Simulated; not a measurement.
**ScAlN2: computed properties**

Level of theory: DFT PBE, scalar-relativistic, plane waves, PAW.

Cutoff 420 eV; k points 4×4×6 on the computed 16-atom cell (Γ-centred); Gaussian smearing, width 0.02 eV; no spin polarisation.

The structure is relaxed at this level of theory with its symmetry kept, and needn't be the ground state of this composition.

```xyz
16
Lattice="5.7819 0.0000 0.0000 0.0000 6.7814 0.0000 0.0000 0.0000 5.0363" Properties=species:S:1:pos:R:3 pbc="T T T"
Sc    2.3545    0.8418    2.4212
Sc    5.2455    2.5489    2.4212
Sc    0.5364    4.2325    4.9394
Sc    3.4273    5.9396    4.9394
Al    2.4512    4.2477    2.4990
Al    3.3307    2.5337    5.0172
Al    5.3422    5.9244    2.4990
Al    0.4397    0.8570    5.0172
N     2.5364    4.1367    4.3991
N     3.2455    2.6448    1.8809
N     3.4614    5.8310    2.0527
N     2.3205    0.9504    4.5708
N     5.4273    6.0355    4.3991
N     0.3546    0.7459    1.8809
N     5.2115    2.4403    4.5708
N     0.5704    4.3411    2.0527
```

| Property | Result |
| --- | --- |
| Space group | Pna2_1 (No. 33) |
| Volume per atom | 12.34 Å³ |
| Formation energy from the elements' standard states (uncorrected) | -1.476 eV/atom |
| Kohn–Sham band gap | 3.05 eV, indirect from Γ to (0.198, 0.000, 0.000) |
| Orbital (Löwdin) character of the top 1 eV of the valence band | N 2p 82 %, Sc 3d 13 % |
| Orbital (Löwdin) character of the lowest 1 eV of the conduction band | Sc 3d 75 %, N 2p 9 %, unprojected 5 % |
| Electron masses at the edge by direction of the standard setting (m_e; one valley, along these axes only; no spin-orbit coupling) | x: 0.75; y: 1.8; z: 2.2 |
| Hole masses at the edge by direction of the standard setting (m_e; one valley, along these axes only; no spin-orbit coupling) | x: 2.5; y: 5.3; z: 0.99 |
| Electronic dielectric constant xx, yy, zz (independent particles) | 6.1, 6.0, 6.2 |

The cell was found from a proposed guess, not taken from experiment. Kohn–Sham gaps at this level usually fall short of measured ones. Löwdin shares on free-atom orbitals overweight diffuse shells in the empty bands.

Cost: 4 of the runs behind this (inputs of 16 atoms) needed 22 s to 10 min of wall time each, on one thread of Intel Xeon 6975P-C (Granite Rapids). For example: PBE cell relaxation (2 runs), 22 to 84 s each; PBE single point, 2.5 min. Launch command: `dft run input.yaml --threads 1 --pin off --max-ram 2560MiB --backend cpu --events-out ev --progress --plain --runs-dir out`. The times give a sense of scale, and aren't a controlled comparison. The hosts were shared, and the program was a development build.
